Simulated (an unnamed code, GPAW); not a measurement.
CaClF: PBE in single-zeta orbitals, run from Python

These are simulated results from GPAW 26.7.0, not measurements. The cell was built from a prototype and was relaxed with r2SCAN in plane waves (unnamed code). It may be hypothetical. It is a single sheet, repeated along a and b, with vacuum along c. All runs are without spin polarisation.

In-plane lattice: a = 3.631 Å, b = 3.631 Å, γ = 120.0°; thickness between the outer nuclei 2.80 Å. Ca is surrounded by 3 F at 2.35 Å and 3 Cl at 2.72 Å; F is surrounded by 3 Ca at 2.35 Å and 1 Cl at 2.80 Å; Cl is surrounded by 3 Ca at 2.72 Å and 1 F at 2.80 Å.

The basis is minimal: single zeta, one radial function for each shell that the log's basis lists. It describes the filled bands fairly and the empty ones poorly.

run.py reads:

```python
import json
from ase import Atoms
from gpaw import GPAW, PW, FermiDirac

atoms = Atoms(['Ca', 'F', 'Cl'],
              cell=[[3.631324, -0.0, -0.0], [-1.815662, 3.144819, 0.0], [-0.0, -0.0, 29.96617]],
              scaled_positions=[[0.333333, 0.666667, 0.307768], [0.666667, 0.333333, 0.343391], [0.666667, 0.333333, 0.249857]],
              pbc=True)
calc = GPAW(mode='lcao', basis='sz(dzp)', h=0.2, xc='PBE', kpts={'size': (6, 6, 1), 'gamma': True},
            occupations=FermiDirac(0.02), maxiter=100, legacy_gpaw=True, txt='gpaw.txt')
atoms.calc = calc
res = {'energy': atoms.get_potential_energy(force_consistent=True)}
res['electrons'] = calc.get_number_of_electrons()
res['k'] = calc.get_ibz_k_points().tolist()
res['levels'] = [calc.get_eigenvalues(kpt=i).tolist() for i in range(len(res['k']))]
points = [[0.0, 0.0, 0.0], [0.5, 0.0, 0.0], [0.333333, 0.333333, 0.0]]
bands = calc.fixed_density(kpts=points, symmetry='off', txt='bands.txt')
res['points'] = [bands.get_eigenvalues(kpt=i).tolist() for i in range(len(points))]
json.dump(res, open('results.json', 'w'))
print('free energy (eV):', round(res['energy'], 5))
```

Command: `python run.py`.

The log gpaw.txt, trimmed of paths, versions and times, then the last line on the terminal. An iter line gives the energy in eV and the logarithms of the changes of orbitals (plane waves alone) and density (c: converged):

```
___ ___ ___ _ _ _
 |   |   |_  | | | |

 | | | | | . | | | |

 |__ |  _|___|_____|  26.7.0
 |___|_|

Input parameters:
  basis: sz(dzp)
  h: 0.2
  kpts: {gamma: True,
         size: (6, 6, 1)}
  maxiter: 100
  mode: lcao
  occupations: {fixmagmom: False,
                name: fermi-dirac,
                width: 0.02}
  xc: PBE

System changes: positions, numbers, cell, pbc, initial_charges, initial_magmoms

Initialize ...

species:
  Ca:
    name:    Calcium
    Z:       20.0
    valence: 10
    core:    10
    charge:  0.0  # [|e|]
    compensation charges:
      type: gauss
      rc: 0.37  # [Å]
      lmax: 2
    cutoffs:
      filter: 2.10  # [Å]
      core: 1.17  # [Å]
    projectors
    | kind |    occ | energy [eV] | rcut [Å] |

    |------|--------|-------------|----------|

    |   3s |  2.000 |     -47.086 |    1.175 |

    |   4s |  2.000 |      -3.766 |    1.175 |

    |   3p |  6.000 |     -28.008 |    1.154 |

    |    p |        |      -0.797 |    1.154 |

    |    d |        |       0.000 |    0.937 |

    LCAO basis set for Ca:
      Name: sz(dzp)
      Number of radial functions: 5
      Number of spherical harmonics: 13
        l=0, rc=3.8906 Bohr: 3s-sz confined orbital
        l=0, rc=10.7812 Bohr: 4s-sz confined orbital
        l=1, rc=4.4531 Bohr: 3p-sz confined orbital
        l=1, rc=13.9219 Bohr: 4p-sz confined orbital
        l=2, rc=8.8594 Bohr: 3d-sz confined orbital
      Number of RI-basis functions 0

  F:
    name:    Fluorine
    Z:       9.0
    valence: 7
    core:    2
    charge:  0.0  # [|e|]
    compensation charges:
      type: gauss
      rc: 0.20  # [Å]
      lmax: 2
    cutoffs:
      filter: 1.14  # [Å]
      core: 0.74  # [Å]
    projectors
    | kind |    occ | energy [eV] | rcut [Å] |

    |------|--------|-------------|----------|

    |   2s |  2.000 |     -29.898 |    0.635 |

    |   2p |  5.000 |     -11.110 |    0.635 |

    |    s |        |      -2.687 |    0.635 |

    |    p |        |      16.102 |    0.635 |

    |    d |        |       0.000 |    0.635 |

    LCAO basis set for F:
      Name: sz(dzp)
      Number of radial functions: 2
      Number of spherical harmonics: 4
        l=0, rc=3.8594 Bohr: 2s-sz confined orbital
        l=1, rc=4.8750 Bohr: 2p-sz confined orbital
      Number of RI-basis functions 0

  Cl:
    name:    Chlorine
    Z:       17.0
    valence: 7
    core:    10
    charge:  0.0  # [|e|]
    compensation charges:
      type: gauss
      rc: 0.25  # [Å]
      lmax: 2
    cutoffs:
      filter: 1.40  # [Å]
      core: 1.49  # [Å]
    projectors
    | kind |    occ | energy [eV] | rcut [Å] |

    |------|--------|-------------|----------|

    |   3s |  2.000 |     -20.689 |    0.794 |

    |   3p |  5.000 |      -8.594 |    0.794 |

    |    s |        |       6.523 |    0.794 |

    |    p |        |      18.617 |    0.794 |

    |    d |        |       0.000 |    0.794 |

    LCAO basis set for Cl:
      Name: sz(dzp)
      Number of radial functions: 2
      Number of spherical harmonics: 4
        l=0, rc=5.1719 Bohr: 3s-sz confined orbital
        l=1, rc=6.2656 Bohr: 3p-sz confined orbital
      Number of RI-basis functions 0

Reference energy: -33779.899413  # eV

Spin-paired calculation

Convergence criteria:
 Maximum [total energy] change in last 3 cyles: 0.0005 eV / valence electron
 Maximum integral of absolute [dens]ity change: 0.0001 electrons / valence electron
 Maximum integral of absolute [eigenst]ate change: 4e-08 eV^2 / valence electron
 Maximum number of scf [iter]ations: 100
 (Square brackets indicate name in SCF output, whereas a 'c' in
 the SCF output indicates the quantity has converged.)

Symmetries present (total): 1

  ( 1  0  0)
  ( 0  1  0)
  ( 0  0  1)

36 k-points: 6 x 6 x 1 Monkhorst-Pack grid + [1/12,1/12,0.000000]
20 k-points in the irreducible part of the Brillouin zone
       k-points in crystal coordinates                weights
   0:     0.00000000    0.00000000    0.00000000          1/36
   1:     0.00000000    0.16666667    0.00000000          2/36
   2:     0.00000000    0.33333333    0.00000000          2/36
   3:     0.00000000    0.50000000    0.00000000          1/36
   4:     0.16666667   -0.33333333    0.00000000          2/36
   5:     0.16666667   -0.16666667    0.00000000          2/36
   6:     0.16666667    0.00000000    0.00000000          2/36
   7:     0.16666667    0.16666667    0.00000000          2/36
   8:     0.16666667    0.33333333    0.00000000          2/36
   9:     0.16666667    0.50000000    0.00000000          2/36
          ...
  19:     0.50000000    0.50000000    0.00000000          1/36

Wave functions: LCAO
  Diagonalizer: Serial LAPACK
  Atomic Correction: dense with blas
  Data-type: complex

Occupation numbers: Fermi-Dirac:
  width: 0.0200  # eV

Eigensolver
   LCAO using direct dense diagonalizer

Densities:
  Coarse grid: 16*16*148 grid
  Fine grid: 32*32*296 grid
  Total Charge: 0.000000

Density mixing:
  Method: separate
  Backend: msr1
  Linear mixing parameter: 0.05
  old densities: 10
  Width of damping distribution: 1.1
  Damping of long wavelength oscillations: 20

Hamiltonian:
  XC and Coulomb potentials evaluated on a 32*32*296 grid
  Using the PBE Exchange-Correlation functional
  Interpolation: tri-quintic (5. degree polynomial)
  Poisson solver: FastPoissonSolver using
    Stencil: 8*3+1=25 point O(h^6) finite-difference Laplacian
    FFT axes: [np.int64(0), np.int64(1), np.int64(2)]
    FST axes: []

XC parameters: PBE with 2 nearest neighbor stencil

Total number of cores used: 1

Number of atoms: 3
Number of atomic orbitals: 21
Number of bands in calculation: 13
Number of valence electrons: 24
Bands to converge: occupied
Positions:
   0 Ca    -0.000002    2.096547    9.222628    ( 0.0000,  0.0000,  0.0000)
   1 F      1.815664    1.048272   10.290113    ( 0.0000,  0.0000,  0.0000)
   2 Cl     1.815664    1.048272    7.487257    ( 0.0000,  0.0000,  0.0000)

Unit cell:
           periodic     x           y           z      points  spacing
  1. axis:    yes    3.631324   -0.000000   -0.000000    16     0.1966
  2. axis:    yes   -1.815662    3.144819    0.000000    16     0.1966
  3. axis:    yes   -0.000000   -0.000000   29.966170   148     0.2025

  Lengths:   3.631324   3.631324  29.966170
  Angles:   90.000000  90.000000 119.999999

Effective grid spacing dv^(1/3) = 0.2083

iter:   1   -12.707261        c
iter:   2   -12.575876        c -1.30
iter:   3   -12.143386        c -1.33
iter:   4   -12.132508        c -1.82
iter:   5   -12.134513c       c -2.09
iter:   6   -12.133945c       c -2.87
iter:   7   -12.133885c       c -3.26
iter:   8   -12.133881c       c -3.95
iter:   9   -12.133880c       c -4.44c

Converged after 9 iterations.

Energy contributions relative to reference atoms: (reference = -33779.899413)

Kinetic:        +36.304963
Potential:      -31.179039
External:        +0.000000
XC:             -17.917632
Entropy (-ST):   -0.000000
Local:           +0.657828
SIC:             +0.000000
--------------------------
Free energy:    -12.133880
Extrapolated:   -12.133880

Showing only first 2 kpts
 Kpt  Band  Eigenvalues  Occupancy
  0    10     -5.93572    2.00000
  0    11     -5.93476    2.00000
  0    12     -1.21281    0.00000

  1    10     -6.34628    2.00000
  1    11     -6.06321    2.00000
  1    12     -1.10090    0.00000

Fermi level: -3.92214

Gap: 4.581 eV
Transition (v -> c):
  (s=0, k=0, n=11, [0.00, 0.00, 0.00]) -> (s=0, k=19, n=12, [0.50, 0.50, 0.00])
Direct/indirect transitions are different
Direct gap: 4.722 eV
Transition at: (s=0, k=0, n=11, [0.00, 0.00, 0.00])

free energy (eV): -12.13388
```

The gap in the log is over the mesh alone; results.json adds the listed points. PBE in single-zeta orbitals gives a gap of 4.58 eV. On the same cell, plane-wave PBE (unnamed code, 12×12×1 k points and the special points) gives a gap of 4.63 eV and r2SCAN a gap of 5.18 eV; on shared hosts these took about 16 and 38 core-seconds on the 3-atom cell. Semilocal gaps usually lie below measured ones.
